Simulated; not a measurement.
All numbers below come from DFT PBE, scalar-relativistic, plane waves, PAW. All cells share a 420 eV cutoff and Γ-centred k meshes spaced at most about 0.3 Å⁻¹ (about 0.25 or finer for metals, 2π included). No spin polarisation.

Temperature and zero-point effects are left out.

Question: Which of these relaxed structures of AlGa₂N₂ is the lowest in energy?
A.

```xyz
5
Lattice="1.6601 0.9584 6.9310 -1.6601 0.9584 6.9310 0.0000 -1.9169 6.9310" Properties=species:S:1:pos:R:3 pbc="T T T"
Al    0.0000    0.0000   10.3965
Ga    0.0000    0.0000    5.5561
Ga    0.0000    0.0000   15.2369
N     0.0000    0.0000    8.2250
N     0.0000    0.0000   12.5680
```

B.

```xyz
5
Lattice="-2.0708 2.0708 4.6482 2.0708 -2.0708 4.6482 2.0708 2.0708 -4.6482" Properties=species:S:1:pos:R:3 pbc="T T T"
Al    0.0000    0.0000    4.6482
Ga    0.0000    2.0708    2.3241
Ga    2.0708    0.0000    2.3241
N     0.0000    0.0000    2.8095
N     0.0000    0.0000    6.4868
```

C.

```xyz
5
Lattice="3.3245 0.0000 0.0000 0.0000 3.3245 0.0000 0.0000 0.0000 7.5266" Properties=species:S:1:pos:R:3 pbc="T T T"
Al    1.6623    1.6623    0.0000
Ga    1.6623    1.6623    5.0562
Ga    1.6623    1.6623    2.4704
N     0.0000    1.6623    3.7633
N     1.6623    0.0000    3.7633
```

D.

```xyz
5
Lattice="-1.9563 1.9563 4.1678 1.9563 -1.9563 4.1678 1.9563 1.9563 -4.1678" Properties=species:S:1:pos:R:3 pbc="T T T"
Al    0.0000    0.0000    0.0000
Ga    0.0000    0.0000    2.8519
Ga    0.0000    0.0000    5.4837
N     0.0000    1.9563    2.0839
N     1.9563    0.0000    2.0839
```

Answer: A. The next of these, B, lies 0.33 eV/atom higher. Forms: A R-3m; B I4/mmm; D I4/mmm; C P4/mmm. Counting N atoms around Al and Ga (those within 1.25 times the shortest such distance or 1.15 times the sum of covalent radii, 1.27 where that leaves under three; the shortest distance is added where it exceeds 1.18 times the sum of covalent radii): A has Al 2, Ga 3; B has Al 2, Ga 4; D has Al 8 from 2.9 Å, Ga 4; C has Al 8 from 4.1 Å, Ga 4. All come from invented guesses.

No dispersion correction is applied, so the spacing and binding between layers, chains or molecules are poorly described (R-3m), and this can change margins and order among such cells. In R-3m, I4/mmm at 15.9 Å³/atom, I4/mmm at 12.8 Å³/atom, P4/mmm an odd number of electrons in the primitive cell allows no gap without spin; a larger cell or a magnetic state could open one. Cells relaxed within their symmetry can be saddle points. Some candidate types were left out of the draw beforehand, so a known form may be missing.
